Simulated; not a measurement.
# Migration: F started in the widest void in zincblende ZnO, 65 atoms, charge −1

All numbers below come from an electronic-structure code, DFT, PBEsol, PAW, plane waves.

Command:

```sh
dft run in.yaml --threads 8 --pin off --max-ram 118750MiB --runs-dir r --events-out ev --progress --plain --backend cuda --devices 0, --max-vram 170GiB
```

The input less its lattice and atoms:

```yaml
crystal:
  symmetry: { detect: false }
kpoints:
  mp_grid: { grid: [1, 1, 1], shift: [0.25, 0.25, 0.25] }
hamiltonian:
  xc: pbesol
total_charge: -1
scf:
  occupations: { method: fermi_dirac, width: 0.01 }
neb:
  images: 5
  f_tol: 0.06
  max_iterations: 90
  relax_end_points: true
```

First end, relaxed:

```xyz
65
Lattice="9.0973 0.0000 0.0000 0.0000 9.0973 0.0000 0.0000 0.0000 9.0973" Properties=species:S:1:pos:R:3 pbc="T T T"
Zn    0.0009    0.0023    0.0038
Zn    0.0050    0.0064    4.5409
Zn    9.0951    4.5496    9.0813
Zn    9.0949    4.5501    4.5567
Zn    4.5484    9.0964    9.0817
Zn    4.5491    9.0963    4.5561
Zn    4.5463    4.5486    9.0224
Zn    4.5552    4.5563    4.6117
Zn    2.2806    2.2821    9.0841
Zn    2.1876    2.1882    4.4577
Zn    2.1706    6.9270    0.0986
Zn    2.2804    6.8148    4.5513
Zn    6.9262    2.1715    0.0991
Zn    6.8134    2.2818    4.5513
Zn    6.8146    6.8162    9.0855
Zn    6.9278    6.9282    4.4393
Zn    2.2709    0.0062    2.2751
Zn    2.2853    9.0958    6.8196
Zn    2.2850    4.5504    2.2684
Zn    2.3428    4.5565    6.8255
Zn    6.8310    0.0025    2.2711
Zn    6.8117    9.0970    6.8188
Zn    6.8115    4.5498    2.2687
Zn    6.7500    4.5478    6.8173
Zn    0.0049    2.2725    2.2752
Zn    9.0956    2.2871    6.8193
Zn    0.0014    6.8320    2.2707
Zn    9.0948    6.8124    6.8189
Zn    4.5492    2.2868    2.2676
Zn    4.5544    2.3429    6.8261
Zn    4.5483    6.8131    2.2693
Zn    4.5486    6.7525    6.8154
O     1.1391    1.1406    1.1323
O     1.1102    1.1113    5.6936
O     1.1011    5.6737    1.1644
O     1.1430    5.6809    5.6864
O     5.6728    1.1019    1.1648
O     5.6796    1.1444    5.6864
O     5.6771    5.6785    1.1206
O     5.8431    5.8448    5.5129
O     3.4145    3.4161    1.1221
O     3.2700    3.2710    5.5408
O     3.4200    7.9945    1.1667
O     3.4149    7.9498    5.6854
O     7.9937    3.4212    1.1665
O     7.9479    3.4163    5.6858
O     7.9561    7.9572    1.1289
O     7.9940    7.9953    5.6903
O     3.4234    1.1113    3.3804
O     3.4150    1.1437    7.9504
O     3.4152    5.6810    3.4135
O     3.2460    5.8429    8.1126
O     7.9591    1.1409    3.4098
O     7.9922    1.1025    7.9431
O     7.9930    5.6738    3.3708
O     7.9460    5.6780    7.9472
O     1.1099    3.4244    3.3811
O     1.1433    3.4171    7.9500
O     1.1394    7.9603    3.4094
O     1.1006    7.9927    7.9432
O     5.6799    3.4166    3.4132
O     5.8406    3.2457    8.1139
O     5.6730    7.9939    3.3712
O     5.6772    7.9481    7.9472
F     4.5698    4.5698    6.8360
```

The last end differs by the jump below and was relaxed too.

Atom 65 (F) jumps. The converged band:

```csv
image,path length (Å),energy (eV),x of the mover (Å),y (Å),z (Å)
0,0.00,0.000,4.570,4.570,6.836
1,0.38,0.020,4.707,4.707,6.976
2,0.75,0.038,4.882,4.883,7.151
3,1.18,-0.081,5.115,5.116,7.384
4,1.61,-0.487,5.348,5.349,7.618
5,2.03,-0.956,5.557,5.558,7.827
6,2.46,-1.107,5.686,5.687,7.956
```

Highest image (2):

```xyz
65
Lattice="9.0973 0.0000 0.0000 0.0000 9.0973 0.0000 0.0000 0.0000 9.0973" Properties=species:S:1:pos:R:3 pbc="T T T"
Zn    0.0039    0.0051    0.0239
Zn    0.0433    0.0445    4.5566
Zn    9.0831    4.5420    9.0848
Zn    9.0814    4.5482    4.5414
Zn    4.5408    9.0843    9.0848
Zn    4.5470    9.0827    4.5413
Zn    4.5200    4.5216    9.0626
Zn    4.6015    4.6028    4.5689
Zn    2.2653    2.2665    9.0675
Zn    2.3143    2.3155    4.5845
Zn    2.1244    6.9498    0.1215
Zn    2.2652    6.7983    4.5355
Zn    6.9486    2.1255    0.1217
Zn    6.7970    2.2664    4.5355
Zn    6.8017    6.8030    9.0721
Zn    6.9490    6.9502    4.3942
Zn    2.2864    0.0444    2.3134
Zn    2.2710    9.0826    6.8173
Zn    2.2709    4.5482    2.2545
Zn    2.2987    4.6027    6.8718
Zn    6.8511    0.0052    2.2741
Zn    6.8145    9.0844    6.8110
Zn    6.8145    4.5420    2.2561
Zn    6.7926    4.5213    6.7906
Zn    0.0432    2.2876    2.3135
Zn    9.0816    2.2723    6.8172
Zn    0.0040    6.8522    2.2741
Zn    9.0830    6.8157    6.8110
Zn    4.5470    2.2722    2.2543
Zn    4.6014    2.2999    6.8719
Zn    4.5408    6.8158    2.2562
Zn    4.5208    6.7937    6.7899
O     1.1419    1.1431    1.1479
O     1.1639    1.1651    5.6882
O     1.0749    5.6656    1.1764
O     1.1183    5.6788    5.6706
O     5.6643    1.0760    1.1765
O     5.6776    1.1196    5.6706
O     5.6672    5.6684    1.1158
O     5.8386    5.8403    5.3898
O     3.3931    3.3944    1.1206
O     3.4289    3.4301    5.6992
O     3.3949    8.0068    1.1786
O     3.3931    7.9487    5.6635
O     8.0057    3.3961    1.1786
O     7.9474    3.3944    5.6636
O     7.9463    7.9475    1.1192
O     8.0058    8.0070    5.6652
O     3.4179    1.1650    3.4341
O     3.4001    1.1195    7.9480
O     3.4001    5.6789    3.3886
O     3.1205    5.8394    8.1092
O     7.9749    1.1432    3.4122
O     8.0035    1.0762    7.9347
O     8.0037    5.6656    3.3451
O     7.9426    5.6684    7.9375
O     1.1637    3.4191    3.4342
O     1.1183    3.4014    7.9479
O     1.1419    7.9762    3.4122
O     1.0749    8.0046    7.9347
O     5.6777    3.4014    3.3886
O     5.8381    3.1213    8.1095
O     5.6644    8.0049    3.3451
O     5.6673    7.9439    7.9374
F     4.8820    4.8828    7.1513
```

(1) What are the barriers forward and back?

Time: 20 s of wall time on one NVIDIA GB200 with 8 processor threads, on a host shared with other runs; peak host memory 2.4 GiB.

Answers

(1) 0.038 eV forward and 1.145 eV back, at the single k point (¼, ¼, ¼) without its symmetry partners and without charge corrections. The two differ because the ends are different sites or relaxed into different distortions; from the lower end the barrier is the larger one. The one k point singles out an axis, so the ends can be distorted along it and jumps that symmetry makes equal can differ. The highest image climbed; that it is a first-order saddle isn't proved.
